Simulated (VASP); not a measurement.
## Nb2C: single point with PBE+D3(BJ)

Slab: Nb2C, a slab with vacuum.

```xyz
3
Lattice="3.0374 0.0000 0.0000 -1.5187 2.6842 0.0000 0.0000 0.0000 30.0000" Properties=species:S:1:pos:R:3 pbc="T T T"
Nb    0.0000    1.7815   16.1996
Nb    1.5187    0.9026   13.8004
C     0.0000    0.0000   15.0000
```

The cell was built by a generator and needn't be a form met in nature.

The cell isn't the ideal one: strain along x -0.020, atoms relaxed.

| Property | Result |
| --- | --- |
| Program | VASP 6.6.1 |
| Task | single point |
| Functional | PBE |
| Dispersion | D3(BJ) |
| Potentials or basis | VASP PAW PBE potentials, release 64 (Nb_sv, C) |
| Cutoff | 520 eV |
| k mesh | 15 × 15 × 1 |
| Occupations | gaussian, width 0.1 eV |
| Spin | no spin polarisation |
| Dipole correction | yes |
| Further INCAR settings | ALGO = Fast; EDIFF = 1e-06; NBANDS = 22 |

The largest force is 0.028 eV/Å, the band gap on the k mesh is none (metal or under the smearing width) and the dispersion energy per atom is -0.328 eV.

Forces in eV/Å, atoms in the order of the input:
```
Nb   0.000  0.001 -0.028
Nb   0.000 -0.001  0.028
C    0.000  0.000  0.000
```

Levels at points of the mesh, in eV from the Fermi level:
```csv
k point,band 11,band 12,band 13,band 14,band 15,band 16,band 17,band 18,band 19,band 20
"(0.00, 0.00, 0.00)",-4.23,-4.01,-1.29,-0.61,-0.61,-0.45,-0.14,1.31,1.37,2.27
```

Run time: 9.4 min on 1 thread of Intel(R) Xeon(R) 6975P-C (Granite Rapids) (shared host), peak memory 0.57 GiB.
